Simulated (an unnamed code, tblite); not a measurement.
# Al$_{3}$GaN$_{4}$ with GFN2-xTB from a Python script

These are simulated results from tblite 0.8.0, not measurements. The cell was built from a prototype and was relaxed with r2SCAN in plane waves (unnamed code). It may be hypothetical. All runs are without spin polarisation.

It is tetragonal, P-4m2 (No. 115); a = 3.115 Å, c = 8.789 Å in the conventional setting, 10.66 Å³ an atom. Al has 4 N at 1.89–1.90 Å; N has 4 Al at 1.90 Å; Al has 4 N at 1.90 Å; N has 2 Al at 1.89 Å and 2 Ga at 1.94 Å; Ga has 4 N at 1.94 Å.

tblite solves periodic systems at the zone centre alone, so the script builds a cluster of 3×3×1 conventional cells (72 atoms), which folds in a coarse mesh of k points.

run.py reads:

```python
import json
from ase import Atoms
from ase.build import make_supercell
from ase.units import Bohr, GPa, Hartree
from tblite.interface import Calculator

atoms = Atoms(['Al', 'N', 'Al', 'N', 'Al', 'N', 'Ga', 'N'],
              cell=[[3.11489078, 0.0, 0.0], [0.0, 3.11489078, 0.0], [0.0, 0.0, 8.78886936]],
              scaled_positions=[[0.0, 0.0, 0.753772794], [0.0, 0.5, 0.876773095], [0.5, 0.5, 0.0], [0.5, 0.0, 0.123226905], [0.0, 0.0, 0.246227206], [0.0, 0.5, 0.367795864], [0.5, 0.5, 0.5], [0.5, 0.0, 0.632204136]],
              pbc=True)
cluster = make_supercell(atoms, [[3, 0, 0], [0, 3, 0], [0, 0, 1]])
calc = Calculator('GFN2-xTB', cluster.numbers, cluster.positions / Bohr, lattice=cluster.cell[:] / Bohr, periodic=cluster.pbc)
calc.set('temperature', 0.02 / Hartree)
calc.set('max-iter', 150)
res = calc.singlepoint()
levels = res.get('orbital-energies') * Hartree
nv = round(res.get('orbital-occupations').sum() / 2)
cells = len(cluster) // len(atoms)
out = {'energy_per_cell': res.get('energy') * Hartree / cells, 'homo': levels[nv - 1], 'lumo': levels[nv],
       'stress': (-res.get('virial') * Hartree / cluster.get_volume() / GPa).tolist(), 'charges': res.get('charges')[:len(atoms)].tolist(), 'electrons': 2 * nv / cells}
json.dump(out, open('results.json', 'w'))
for key, value in out.items():
    print(key, value)
```

Command: `python run.py`.

Output:

```
------------------------------------------------------------
  cycle        total energy    energy error   density error
------------------------------------------------------------
      1     -137.4633588530  -1.3852420E+02   4.7449198E-01
      2     -147.0085927093  -9.5452339E+00   4.4659413E-01
      3     -148.4939587147  -1.4853660E+00   4.0906250E-01
      4     -148.5390367039  -4.5077989E-02   3.3489160E-01
      5     -146.9546006432   1.5844361E+00   3.8264702E-01
      6     -148.5483279694  -1.5937273E+00   9.0320124E-02
      7     -148.8644232904  -3.1609532E-01   5.6170746E-02
      8     -148.8501248406   1.4298450E-02   4.3638987E-02
      9     -148.8582819804  -8.1571398E-03   3.1920792E-02
     10     -148.8509017611   7.3802193E-03   2.6393995E-02
     11     -148.8861842052  -3.5282444E-02   1.0259946E-02
     12     -148.8900561455  -3.8719403E-03   6.5867560E-03
     13     -148.8916298799  -1.5737344E-03   4.6185789E-03
     14     -148.8923729700  -7.4309006E-04   1.3775591E-03
     15     -148.8924003214  -2.7351408E-05   7.8254919E-04
     16     -148.8924070954  -6.7740527E-06   5.4915765E-04
     17     -148.8924121673  -5.0718589E-06   3.1635889E-04
     18     -148.8924137585  -1.5911808E-06   1.6996508E-04
     19     -148.8924138342  -7.5724444E-08   1.5862799E-04
     20     -148.8924136050   2.2916873E-07   1.5521282E-04
     21     -148.8924138119  -2.0692093E-07   1.0302575E-04
     22     -148.8924139330  -1.2109271E-07   6.5782202E-05
     23     -148.8924139446  -1.1624508E-08   5.6304727E-05
     24     -148.8924139577  -1.3063129E-08   4.3603544E-05
     25     -148.8924139838  -2.6060263E-08   2.5489891E-05
     26     -148.8924139954  -1.1648694E-08   5.8137846E-06
------------------------------------------------------------

energy_per_cell -450.17432814769586
homo -12.705931584697414
lumo -10.024714433814017
stress [[-9.580478933686553, -5.953168723844266e-06, -1.2231914528598363e-05], [-5.953168723855659e-06, -9.580492620438768, -1.2971366766138497e-05], [-1.2231914527905624e-05, -1.2971366765689025e-05, -9.020618690484854]]
charges [0.5341941204028147, -0.3589795162723106, 0.4557055537631731, -0.3589804867535158, 0.534189409805361, -0.22993488766833936, -0.3462267953058155, -0.229933539683979]
electrons 32.0
```

The cycle table is in hartree for the whole cluster, and the lines after it are in eV (the energy for one cell). The printed stress is in GPa and positive in compression, and the pressure is its mean diagonal.

GFN2-xTB gives a gap of 2.68 eV. On the same cell, plane-wave PBE (unnamed code, 8×8×4 k points and the special points) gives a gap of 3.26 eV and r2SCAN a gap of 3.82 eV; on shared hosts these took about 9.4 and 24 core-seconds on the 8-atom cell. Semilocal gaps usually lie below measured ones. xTB was fitted to molecules, so gaps, charges and pressures of solids can be far off, and the gap also depends on the size of the cluster.

The same script was run on cells scaled at fixed shape and fractional coordinates:

```tsv
volume (Å³/atom)	energy (meV/atom)	pressure (GPa, positive in compression)	gap (eV)
9.38	-6.7	9.27	3.26
10.02	-22.7	-1.44	3.04
10.66	0.0	-9.39	2.68
11.30	50.2	-15.31	2.37
11.94	120.0	-19.44	2.10
```

A Birch-Murnaghan fit puts the minimum at 9.93 Å³/atom, 6.8 % below the given cell, with a bulk modulus of 156 GPa at fixed shape.

xTB was fitted mostly to molecules, and a small cluster samples few k points, so gaps, pressures and kinks along a curve can be far from a solid's.

The runs are scalar-relativistic, without spin-orbit coupling.
